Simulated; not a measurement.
The system is PtS.

```xyz
2
Lattice="0.0000 2.6676 2.6676 2.6676 0.0000 2.6676 2.6676 2.6676 0.0000" Properties=species:S:1:pos:R:3 pbc="T T T"
Pt    2.6676    2.6676    2.6676
S     0.0000    0.0000    0.0000
```

The cell comes from a database or a generator and needn't be the stable form of this composition.

* Program: an electronic-structure code
* Task: relaxation of cell and atoms
* Functional: B3LYP
* Potentials or basis: built-in PAW
* Cutoff: 420 eV (not typed: the program's choice for these potentials)
* k mesh: 5 × 5 × 5
* Occupations: fermi-dirac, width 0.05 eV
* Spin: no spin polarisation

At the start: volume 18.98 Å³/atom.

Problem. Where does the relaxation end?

Solution. It ends after 5 steps and the volume is 16.70 Å³/atom (-12.0 %); space group Fm-3m (No. 225, to 0.05 Å).

The path:
```tsv
step	energy change (eV)	largest force (eV/Å)	volume (Å³)
1	0.0000	0.0000	37.96
2	-0.1999	0.0000	32.68
3	-0.2060	0.0000	33.60
4	-0.2066	0.0000	33.41
5	-0.2056	0.0000	33.41
```

Final structure:
```
Pt S
1.0
     0.00000    2.55624    2.55624
     2.55624    0.00000    2.55624
     2.55624    2.55624    0.00000
Pt S
1 1
Direct
  0.50000 0.50000 0.50000
  0.00000 0.00000 0.00000
```

Caveat: the k mesh is coarse (spacing up to 0.41 Å⁻¹), so the values aren't converged, least of all with exact exchange; the plane-wave basis is chosen anew once the cell has moved, so the energies of steps on either side of that aren't comparable; the PAW data sets come from PBE, with cores solved anew for the run's functional, which leaves a small shift of forces and pressure.

The B3LYP cell relaxation behind this (2 atoms in its input) took 27 s on one NVIDIA H100 GPU, with 2 threads of AMD EPYC 7R13 (Zen 3). The host was shared, so the time is rough. The program was a development build.
